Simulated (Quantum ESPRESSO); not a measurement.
RuN:

```
Ru N
1.0
     2.98280    0.00000    0.00000
    -1.49140    2.58318    0.00000
     0.00000    0.00000    2.91107
Ru N
1 1
Direct
  0.00000 0.00000 0.00000
  0.66667 0.33333 0.50000
```

The cell comes from a database or a generator and needn't be the stable form of this composition.

Alike in all runs: program Quantum ESPRESSO 7.5; functional PBE; potentials or basis PseudoDojo 0.5 SR PBE stringent; cutoff 1143 eV; density cutoff 4572 eV; k mesh 7 × 7 × 6; occupations gaussian, width 0.05 eV; hubbard terms Ru d U = 3 eV.

Starts and where they ended:

```csv
start,free energy over the lowest (meV/atom),net moment (μB),site or absolute moments (μB),gap
"collinear spin, zero start; state nm spin; fixed moment 0; occupations atomic",70.6,0.00,absolute 0.00,-
"collinear spin, ferromagnetic start of up to 5 μB; state fm; occupations atomic",0.0,1.61,Ru +1.29; N +0.09,none (metal or under the smearing width)
no spin polarisation; state nm; occupations atomic,70.6,-,-,none (metal or under the smearing width)
```

Allowing spin polarisation gains 71 meV/atom. Runs with fixed or held moments lie higher by the price of the constraint. A still lower state may exist.

Caveats: the cell is far from rest, so the order of the states can change on relaxing; the moment fell far below its start of 5 μB, so a state of higher moment may lie lower in energy (some runs); U without spin polarisation on a metal has little footing (some runs); the total moment is fixed, so each spin has its own Fermi level (some runs).

Time and hardware: 3 timed runs behind this (PBE+U single point; inputs of 2 atoms) took 5 to 14 s of wall time each, on 2 MPI ranks of Intel Xeon 6975P-C (Granite Rapids). The hosts were shared, so the times are rough.
